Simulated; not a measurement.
The numbers come from plane-wave PAW DFT: r2SCAN, no spin polarisation, 500 eV, 7×7×5 Γ-centred k points, cold occupations (width 0.2094 eV). Nothing was relaxed.

Computed maps in the lattice plane spanned by a (left to right, 4.11 Å, 12 points from zero) and b (bottom to top, 4.11 Å, 12 points from zero), 91° apart, at height 0.000 along c. The fields are smooth PAW ones with compensation charges, not the true ones near nuclei.

Valence density. Digits on a logarithmic scale: 0 up to 0.03 e/Å³, each further digit a factor of 1.6, 9 from 1.3 e/Å³ up:
```
257875311111
479998420001
489999520001
479998420001
358986312221
234543234543
312221368985
410002489997
410002599998
410002489997
211111357875
124443234442
```

ELF. Ten even steps from '0' (0.00) to '9' (0.82):
```
069996100000
499999500000
699589710000
499899500000
169997100100
015751015751
100100179996
400000599899
600001798599
400000599999
000000169996
004641014640
```

The cell is NaSeF. Which atoms lie within 0.2 Å of this plane, and where (fractions of a and b)?

F at (0.26, 0.74), F at (0.74, 0.26). The whole cell:
```
Na Se F
1.0
     2.88101    2.93408    0.00000
     2.88101   -2.93408    0.00000
     1.66681    0.00000   -6.77940
Na Se F
2 2 2
Direct
  0.30035 0.30035 0.78892
  0.69965 0.69965 0.21108
  0.86221 0.86221 0.61727
  0.13779 0.13779 0.38273
  0.25810 0.74190 0.00000
  0.74190 0.25810 0.00000
```

Origin: a known structure type with other elements, at an estimated volume, so it need not be a known compound. Caveats: many states at the Fermi level without spin polarisation, so a magnetic state may lie lower; atoms or cell far from equilibrium; wide smearing.

The run behind this (6 atoms in its input) needed 60 s on one thread (processor not recorded). The program was a development build.
